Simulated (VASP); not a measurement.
Crystal: Nb2W.

```
CELL_PARAMETERS angstrom
4.14485 0.00000 0.00000
0.00000 4.14485 0.00000
0.00000 0.00000 2.73045
ATOMIC_POSITIONS crystal
Nb 0.00000 0.50000 0.50000
Nb 0.50000 0.00000 0.50000
W 0.00000 0.00000 0.00000
```

The cell was built by a generator and needn't be a form met in nature.

```yaml
Program: VASP 6.6.1
Task: relaxation of cell and atoms
Functional: PBE
Potentials_or_basis: VASP PAW PBE potentials, release 64 (Nb_sv, W_sv)
Cutoff: 600 eV
k_mesh: 4 × 4 × 6
Occupations: gaussian, width 0.1 eV
Spin: no spin polarisation
```

At the start: pressure 76.7 GPa; volume 15.64 Å³/atom.

Q: Where does the relaxation end?

A: Over 10 steps the energy falls by 1008.2 meV/atom and the volume is 20.53 Å³/atom (+31.3 %); space group P4/mmm (No. 123, to 0.05 Å).

The path:
```
step  energy change (eV)  largest force (eV/Å)  pressure (GPa)  volume (Å³)
   1              0.0000                0.0000           76.66        46.91
   2              5.4268                0.0000          -26.69       117.73
   3             -2.8803                0.0000           -9.23        65.83
   4             -2.9841                0.0000           -3.15        63.03
   5             -2.9929                0.0000           -0.58        62.00
   6             -2.9919                0.0000           -1.43        62.33
   7             -3.0240                0.0000           -0.68        61.85
   8             -3.0240                0.0000           -0.68        61.84
   9             -3.0232                0.0000            1.12        61.18
  10             -3.0246                0.0000           -0.02        61.58
```

Final structure:
```
Nb W
1.0
     4.42761    0.00000    0.00000
     0.00000    4.42761    0.00000
     0.00000    0.00000    3.14137
Nb W
2 1
Direct
  0.00000 0.50000 0.50000
  0.50000 0.00000 0.50000
  0.00000 0.00000 0.00000
```

Caveat: the k mesh is coarse (spacing up to 0.38 Å⁻¹), so the values aren't converged; the volume moved by over 15 % at a fixed basis, so the end points are rough.

The PBE cell relaxation behind this (3 atoms in its input) took 9.2 min (wall time) on one MPI rank of AMD EPYC 7R13 (Zen 3). Launch command: `mpirun -np 1 vasp_std > vasp.out`. The host was shared with other jobs.
